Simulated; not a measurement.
The elements of this relaxed trial crystal are hidden behind letters.

```
lattice vectors (Å)
   2.7485    0.0000    0.0000
   0.0000    3.4441    0.0000
   0.0000    0.0000    5.3279
fractional positions
X 0.5000 0.5000 0.0000
Z 0.0000 0.0000 0.7463
Z 0.0000 0.0000 0.2537
Z 0.5000 0.5000 0.5000
```

Theory: DFT PBE, scalar-relativistic, plane waves, PAW. Plane waves to 420 eV, a 16×14×10 mesh through Γ for the 4-atom cell and 0.10 eV Gaussian smearing; no spin polarisation.

- Space group: Pmmm (No. 47)
- Conventional cell: a = 2.749 Å, b = 3.444 Å, c = 5.328 Å
- Volume per atom: 12.61 Å³
- Density: 7.16 g/cm³
- Formation energy: −0.14 eV/atom
- Gap on the 16×14×10 mesh of the 4-atom cell: 0 eV (a metal)

Energies are uncorrected and count from the elements' standard states at the same level.

Question: X is a p-block element of period 3 and Z is a d-block element of period 4. Which elements are they?

Answer: X = Al, Z = Cu, so the formula is AlCu3. Density times volume gives a mean mass of 7.16 × 12.61/1.6605 = 54.4 u per atom, and this set has 54.4 u. Among the elements that the hints allow, noble gases aside, only these give it. Around Al lie 10 Cu at 2.58–2.66 Å and 2 Al at 2.75 Å; around Cu on a site of symmetry mm2 lie 8 Cu at 2.56–2.75 Å and 4 Al at 2.58 Å; Cu on a site of symmetry mmm is surrounded by 8 Cu at 2.56 Å, 2 Al at 2.66 Å and 2 Cu at 2.75 Å.

A later test with randomly moved atoms ended 3 meV/atom lower on a coarse mesh, in Pmmm at a loose tolerance, which is no clear verdict on its stability.

Wall time of the runs with 4 atoms in the input, where recorded: PBE single point, 4.6 s; PBE cell relaxation, 93 s. They ran on one thread of Arm Neoverse V2. Launch command: `dft run input.yaml --threads 1 --pin off --max-ram 3072MiB --backend cpu --events-out ev --progress --plain --runs-dir out`. Each time covers all that its run computed. The hosts were shared, and the program was a development build.
